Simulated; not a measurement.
Computed with DFT PBE, scalar-relativistic, plane waves, PAW. All cells share a 420 eV cutoff and Γ-centred k meshes spaced at most about 0.3 Å⁻¹ (about 0.25 or finer for metals, 2π included). No spin polarisation.

These are static total energies at zero pressure.

Two forms of AlB5As6 were relaxed alike.

1. Space group P3m1 (No. 156), trigonal, a = 3.487 Å, c = 17.450 Å. Around Al lie 3 As at 2.32 Å and 1 As at 2.49 Å; around B on its first site lie 4 As at 2.09–2.12 Å; around B on its second site lie 4 As at 2.09–2.12 Å; B on its third site has 4 As at 2.09–2.13 Å; around As on its first site lie 4 B at 2.09–2.12 Å; 7 more sites not described.

2. Space group C2 (No. 5), monoclinic, a = 11.089 Å, b = 4.980 Å, c = 7.037 Å, β = 108.3°. Around Al lie 4 As at 2.36–2.37 Å; around B on a site of symmetry 2 lie 4 As at 2.10–2.17 Å; B on a site of symmetry 1 has 4 As at 2.09–2.11 Å; around B on a second site of symmetry 1 lie 4 As at 2.10–2.15 Å; around As on its first site lie 3 B at 2.09–2.11 Å and 1 Al at 2.36 Å; 2 more sites not described.

Question: Which form is favoured at zero pressure, and by what margin per atom?

Answer: They are level within the accuracy (4 meV/atom apart, with cell 2 the lower in these runs). Cell 1 has Al and B ordered on zinc blende sites, space group P3m1 (No. 156), 15.3 Å³/atom and no gap on its mesh; cell 2 has Al and B ordered on zinc blende sites, space group C2 (No. 5), 15.4 Å³/atom and a gap of 1.01 eV. Both come from invented guesses. The lowest form computed isn't among them: it has Al and B ordered on zinc blende sites, space group P-4m2 (No. 115), 15.3 Å³/atom and lies 17 meV/atom below the best shown.

The k mesh leaves some 4 meV/atom of noise in the energy of each metallic cell. Kohn–Sham gaps at this level usually fall short of measured ones. Cells relaxed within their symmetry can be saddle points. Some types were kept out of the candidates beforehand, so the set may lack a known form.
